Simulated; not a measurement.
# GdO (P-6m2): single point with LDA+U

Aim: the single point of GdO with LDA+U.

All numbers are computed with an electronic-structure code; they aren't measurements. Logs are shortened: lines on timing, memory, paths and dates and some standing lists are left out, and cuts for length are marked.

## (1) The cell of the first run

It takes space group P-6m2 (No. 187, hexagonal). Conventional cell: a = 3.113 Å, b = 3.113 Å, c = 3.038 Å, α = 90.00°, β = 90.00°, γ = 120.00°. Around Gd (site symmetry -6m2) lie 6 O at 2.35 Å. O (site symmetry -6m2) is surrounded by 6 Gd at 2.35 Å.

The cell comes from a database or a generator and needn't be the stable form of this composition.

## (2) Single point, LDA+U, collinear spin, antiferromagnetic start (another cell of the same crystal, with 4 atoms)

Input file input.yaml:

```yaml
crystal:
  lattice:
    - [-1.55664979, 2.69619652, 3.03842614]
    - [3.11329958, 0.0, 3.03842614]
    - [1.55664979, 2.69619652, 0.0]
  atoms:
    - { symbol: Gd, position: [0.0, 0.0, 0.0], spin: 7.0 }
    - { symbol: Gd, position: [0.5, 0.5, 0.5], spin: -7.0 }
    - { symbol: O, position: [0.0833333333, 0.4166666667, 0.25] }
    - { symbol: O, position: [0.5833333333, 0.9166666667, 0.75] }
hamiltonian:
  xc: lda
  pseudopotentials: { kind: paw }
  hubbard: { sites: [{ species: Gd, l: f, u_eff: 4.0 }] }
magnetization:
  spin_polarized: true
kpoints:
  mp_grid: { grid: [7, 7, 7] }
scf:
  occupations: { method: fermi_dirac, width: 0.05 }
output:
  forces: true
  stress: true
  eigenvalues: true
  write_density: true
  write_potential: true
  elf: true
  volumetric_format: npy
```

Potentials or basis: built-in PAW.

Command:

```bash
dft run input.yaml --threads 2 --pin off --max-ram 5632MiB --backend cpu --events-out ev --progress --plain --runs-dir out
```

Standard output:

```text
Warning: RAYON_NUM_THREADS=2 ignored (pool sized by the plan → 2); use --threads N
Gd: projections on atomic orbitals take those of the free atom [Kr 4d10] 4f7 5s2 5p6 5d1 6s2, of charge +0.00 (hamiltonian.pseudopotentials.projection_atoms); the dataset's partial waves leave at most 2.5e-4 of an orbital's norm unspanned inside its sphere
O: projections on atomic orbitals take those of the free atom [He] 2s2 2p4, of charge +0.00 (hamiltonian.pseudopotentials.projection_atoms); the dataset's partial waves leave at most 1.9e-8 of an orbital's norm unspanned inside its sphere
Engine: dft, x86_64-unknown-linux-gnu
Pseudopotentials: kind: paw
Pseudopotential: Gd, paw, valence charge 18, recommended cutoff 420 eV (normal), Gd.paw
Pseudopotential: O, paw, valence charge 6, recommended cutoff 420 eV (normal), O.paw
Functional definition: SPW92
  exchange = slater_x
  correlation = pw_c
Crystal: 4 atoms, lattice volume = 51.010 Å³
Basis set: ecut = 420 eV, 1015 PW (Γ)
Bands: 38, of which v1, the nominal top of the filled ones, is band 24 counted from 1 (23 counted from 0)
Symmetry: 4 space group operations
Space group: Imm2 (ITA 44), of the structure as read, at distance tolerance 3.7e-5 Å
Magnetic group: BNS 44.234 (UNI 332), of the structure as read, at distance tolerance 3.7e-5 Å
k-points: 64 of 343 (time reversal used)
Non-local potential: Gd, projectors of the file, l = 0: 3, l = 1: 2, l = 2: 2, l = 3: 3
Non-local potential: O, projectors of the file, l = 0: 2, l = 1: 2, l = 2: 1
PAW form: soft (Blöchl's): semilocal exchange-correlation on the pseudo side does not see the compensation charge
PAW frozen core: Gd, regenerated for the run's functional, and the local potential with it (the file was generated under x = pbe(κ = 0.804, μ = 0.2195149727645171), c = pbe(β = 0.06672455060314922))
PAW frozen core: O, regenerated for the run's functional, and the local potential with it (the file was generated under x = pbe(κ = 0.804, μ = 0.2195149727645171), c = pbe(β = 0.06672455060314922))
PAW one-centre angular grid: Gd, 590 points (default); XC on 64 Gauss nodes
PAW one-centre angular grid: O, 110 points (default); XC on 64 Gauss nodes
Initial density: superposition of atomic densities (chi_scale 0.1, normalization cell, long waves kept (reshape's long-wave potential 0.00 eV rms))
Starting moments: Σ|m| = 14 μB on 2 of 4 sites
Starting magnetic order: antiferromagnet; a translation exchanges its spin sublattices: spin-degenerate at every k-point
Initial wavefunctions: pseudopotential atomic-orbital guess
Functional: x = slater, c = lda
SCF iter   1: F=—  HF=-19370.217053 eV  |F-HF|=—  |Δ(HF+E_count)|=         —  Δρ=6.90e-2 (↑6.90e-2 ↓6.90e-2)  dr2=7.09e0  dr2_m=4.01e-1  M=0.000 μB ∫|m|=14.029 μB  β_m=0.30  ethr=3.10e-3  ⟨swp⟩=5.6  Hψ=9318  notcnv=0
Mixer restart at iter 1: flushing history
preconditioner: auto → Kerker (q_TF=auto, 2.701 Å⁻¹)  [metal: Δε(μ)=0.021 eV  Ē_g=13.958 eV  σ=0.050 eV  W_gap=0.10  n_scr=16 (ndim 8)  ℏωp=34.5 eV  f_vac=0.000  D(μ)=2.89/eV (n_scr^D=28)]
spin=Collinear: Kerker preconditioning applied to the charge; magnetization (m = ρ↑ − ρ↓) channel mixes plain (no charge-response kernel on spin).
SCF iter   2: F=—  HF=-19368.933638 eV  |F-HF|=—  |Δ(HF+E_count)|=    1.28e0  Δρ=3.42e-2 (↑3.42e-2 ↓3.42e-2)  dr2=1.21e0  dr2_m=2.33e-1  M=0.000 μB ∫|m|=14.076 μB  β_m=0.43  ethr=3.10e-3  ⟨swp⟩=3.0  Hψ=5120  notcnv=0  defer=115
SCF iter   3: F=—  HF=-19368.974660 eV  |F-HF|=—  |Δ(HF+E_count)|=   4.10e-2  Δρ=1.69e-2 (↑1.69e-2 ↓1.69e-2)  dr2=1.70e-1  dr2_m=7.82e-2  M=0.000 μB ∫|m|=14.178 μB  β_m=0.71  ethr=2.52e-3  ⟨swp⟩=2.2  Hψ=3743  notcnv=0  defer=119
SCF iter   4: F=—  HF=-19369.283963 eV  |F-HF|=—  |Δ(HF+E_count)|=   3.09e-1  Δρ=4.86e-3 (↑4.86e-3 ↓4.86e-3)  dr2=3.69e-2  dr2_m=1.52e-3  M=0.000 μB ∫|m|=14.379 μB  β_m=0.70  ethr=3.55e-4  ⟨swp⟩=3.0  Hψ=5290  notcnv=0  defer=119
SCF iter   5: F=—  HF=-19369.284464 eV  |F-HF|=—  |Δ(HF+E_count)|=   5.01e-4  Δρ=2.02e-3 (↑2.02e-3 ↓2.02e-3)  dr2=5.37e-3  dr2_m=7.40e-4  M=0.000 μB ∫|m|=14.400 μB  β_m=0.79  ethr=7.69e-5  ⟨swp⟩=3.0  Hψ=5209  notcnv=0  defer=128
SCF iter   6: F=—  HF=-19369.286055 eV  |F-HF|=—  |Δ(HF+E_count)|=   1.59e-3  Δρ=6.28e-4 (↑6.28e-4 ↓6.28e-4)  dr2=5.11e-4  dr2_m=8.21e-5  M=0.000 μB ∫|m|=14.431 μB  β_m=0.89  ethr=1.12e-5  ⟨swp⟩=2.1  Hψ=4406  notcnv=0  defer=246
SCF iter   7: F=—  HF=-19369.286270 eV  |F-HF|=—  |Δ(HF+E_count)|=   2.15e-4  Δρ=2.44e-4 (↑2.44e-4 ↓2.44e-4)  dr2=6.30e-5  dr2_m=1.62e-5  M=0.000 μB ∫|m|=14.442 μB  β_m=0.95  ethr=1.06e-6  ⟨swp⟩=2.0  Hψ=4442  notcnv=0  defer=286
SCF iter   8: F=—  HF=-19369.286314 eV  |F-HF|=—  |Δ(HF+E_count)|=   4.40e-5  Δρ=6.27e-5 (↑6.27e-5 ↓6.27e-5)  dr2=3.33e-6  dr2_m=1.34e-6  M=0.000 μB ∫|m|=14.448 μB  β_m=0.97  ethr=1.31e-7  ⟨swp⟩=2.0  Hψ=3997  notcnv=0  defer=290
SCF iter   9: F=—  HF=-19369.286318 eV  |F-HF|=—  |Δ(HF+E_count)|=   3.59e-6  Δρ=1.97e-5 (↑1.97e-5 ↓1.97e-5)  dr2=2.45e-7  dr2_m=1.24e-7  M=0.000 μB ∫|m|=14.450 μB  β_m=0.99  ethr=6.95e-9  ⟨swp⟩=2.0  Hψ=4005  notcnv=0  defer=293
SCF iter  10: F=-19369.286318 eV  HF=-19369.286318 eV  |F-HF|=4.90e-9  |Δ(HF+E_count)|=   3.28e-7  Δρ=4.52e-6 (↑4.52e-6 ↓4.52e-6)  dr2=1.80e-8  dr2_m=4.68e-9  M=0.000 μB ∫|m|=14.451 μB  ethr=2.08e-10  ⟨swp⟩=14.0  Hψ=18895  notcnv=0
SCF 1 converged in 10 iterations: F = -19369.286318 eV  dr2 = 1.80e-8
SCF converged after 10 iterations
Magnetization: 0.0000 μB (24.0000 up, 24.0000 down)
Absolute magnetization: 14.4536 μB (∫|ρ↑−ρ↓|, with the PAW one-centre terms)
Spin contamination: 7.1598 ħ² per cell (⟨S²⟩ above its minimum at these occupations)
Per-site moments (μB) at R_I (Å): [(6.896546895129402, 0.9708121059138671), (-6.896546895129402, 0.9708121059138669), (-1.0375911140684028e-15, 0.9708121059138669), (-2.064984533787015e-16, 0.9708121059138671)]
Free energy (F): -19369.286318 eV
Harris-Foulkes:  -19369.286318 eV  (|F-HF|=4.90e-9)
Internal energy: -19369.271182 eV  (E = F + TS)
E sigma→0 (E₀):  -19369.278750 eV
Entropy (-TS):   -0.015136 eV (-3.784 meV/atom)
Fermi energy:    19.839348 eV
--- Per-component energies (eV) ---
  E_band       = 263.868288
  E_kinetic    = 1184.725026
  E_local      = -3523.004775  (includes V_loc(G=0)·N_el)
  E_nonlocal   = 683.359151
  E_hartree    = 1470.468963
  E_xc         = -620.399672
  E_vxc        = -708.031406  (∫ρ·V_xc dr)
  E_hubbard    = 0.349189  (on-site DFT+U / exact-exchange correction)
  E_vhub       = -27.535862  (the Hubbard potential's part of the band-sum identity)
  E_paw        = -12782.471119  (= ΣΔE_a)
  E_vpaw       = -286.580013  (= ΣTr[D̂ρ^β])
  E_aug_tail   = 0.004971  (compensation charges beyond the density's cutoff)
  E_ewald      = -5785.054826
  E_core_change = 2.751909  (= ΣΔE_core)
  E_smearing   = -0.015136  (= −TS)
  E_closure    = 0.000000  (closes the sum)
  Σ components = -19369.286318   (vs F -19369.286318, Δ=0.00e0)
--- Forces (eV/Å), atoms counted from 1 ---
  atom   1  Gd     0.03232766    -0.01866438    -0.00000000
  atom   2  Gd     0.03232766    -0.01866438    -0.00000000
  atom   3  O     -0.03231804     0.01865883    -0.00000000
  atom   4  O     -0.03231804     0.01865883     0.00000000
  max |Σ_I F_I| component: 1.92e-5 eV/Å
--- Stress (GPa, compression-positive) ---
       20.584866      -0.424234      -0.000000
       -0.424234      20.095003       0.000000
       -0.000000       0.000000      16.445621
  P = ⅓ Tr σ = 19.0418 GPa (190.418 kbar)
--- Band table (eV; the first three rows and the last of 128) ---
  k-point 0 ↑: bands = ["-25.5567", "-22.5973", "-3.6434", "-3.6135", "-2.4799", "-1.0928", "-0.7628", "-0.4922", "-0.1549", "0.1962", "12.6682", "12.7449", "12.8342", "12.8785", "12.9010", "12.9276", "13.0084", "13.1524", "13.5290", "13.8409", "14.3532", "14.3578", "15.4331", "17.3770", "20.3748", "20.7268", "21.7011", "21.9065", "21.9241", "21.9765", "22.0660", "22.0704", "22.2202", "23.1306", "23.6821", "23.7676", "26.3667", "26.9826"]
  k-point 1 ↑: bands = ["-25.5267", "-22.5697", "-3.6512", "-3.4737", "-2.9515", "-1.4508", "-0.9226", "-0.7887", "0.2120", "0.6579", "12.2045", "12.7882", "12.7955", "12.8460", "12.9022", "12.9104", "12.9670", "13.0501", "13.5035", "14.0027", "14.5250", "14.7654", "15.0524", "18.0751", "20.8114", "20.9488", "21.7154", "21.8210", "21.9604", "21.9818", "22.0639", "22.0890", "22.5153", "23.2207", "23.4657", "24.0369", "25.9656", "26.7783"]
  k-point 2 ↑: bands = ["-25.4584", "-22.5065", "-3.8374", "-3.5621", "-3.2493", "-2.0101", "-1.2670", "-0.9696", "0.4201", "1.4296", "11.9578", "12.5556", "12.7750", "12.8468", "12.8956", "12.9659", "12.9748", "12.9938", "13.6271", "13.8511", "14.2311", "14.8838", "14.9985", "19.2688", "20.8221", "21.3518", "21.7204", "21.8496", "21.9560", "22.0115", "22.1033", "22.1953", "22.7262", "23.7102", "24.3569", "25.1440", "25.2660", "26.0545"]
  k-point 63 ↓: bands = ["-25.5258", "-22.6020", "-4.9168", "-4.5880", "-2.5648", "-1.0167", "-0.9756", "-0.1519", "1.6015", "2.5515", "11.8049", "12.3174", "12.4133", "12.6642", "12.8741", "12.9706", "12.9862", "13.0664", "13.2078", "13.9140", "14.7047", "14.7844", "15.2541", "17.9562", "20.5900", "21.6269", "21.8332", "21.8540", "21.9088", "21.9814", "22.0246", "22.1267", "22.2702", "22.8708", "23.5081", "23.8646", "24.4139", "25.7659"]
Occupation matrices written to <dir>
```

Wall time 19 s (2 threads of Intel Xeon at 2.70GHz, shared host); peak memory 0.61 GiB.

Results:

| Quantity | Value |
| --- | --- |
| Free energy | -19369.2863 eV |
| Pressure | 19.0 GPa |
| Largest force | 0.037 eV/Å |
| Band gap on the k mesh | none (metal or under the smearing width) |
| Net moment | 0.00 μB per cell |
| Absolute moment | 14.45 μB per cell |
| Site moments | Gd +6.90, -6.90; O -0.00 μB |

Forces on the atoms (eV/Å):
```
Gd   0.032 -0.019  0.000
Gd   0.032 -0.019  0.000
O   -0.032  0.019  0.000
O   -0.032  0.019  0.000
```

Eigenvalues of the final occupation matrices:
```
  site  spin  trace                         eigenvalues
site 1     1   6.99  1.00 1.00 1.00 1.00 1.00 1.00 1.00
site 1     2   0.07  0.01 0.01 0.01 0.01 0.01 0.01 0.02
site 2     1   0.07  0.01 0.01 0.01 0.01 0.01 0.01 0.02
site 2     2   6.99  1.00 1.00 1.00 1.00 1.00 1.00 1.00
```

Caveat: the magnetic or orbital state may not be the lowest; the pressure holds a Pulay correction of +0.7 GPa for the finite cutoff; spin-orbit coupling is left out, which moves the levels of the heavy elements; the PAW data sets come from PBE, with cores solved anew for the run's functional, which leaves a small shift of forces and pressure.
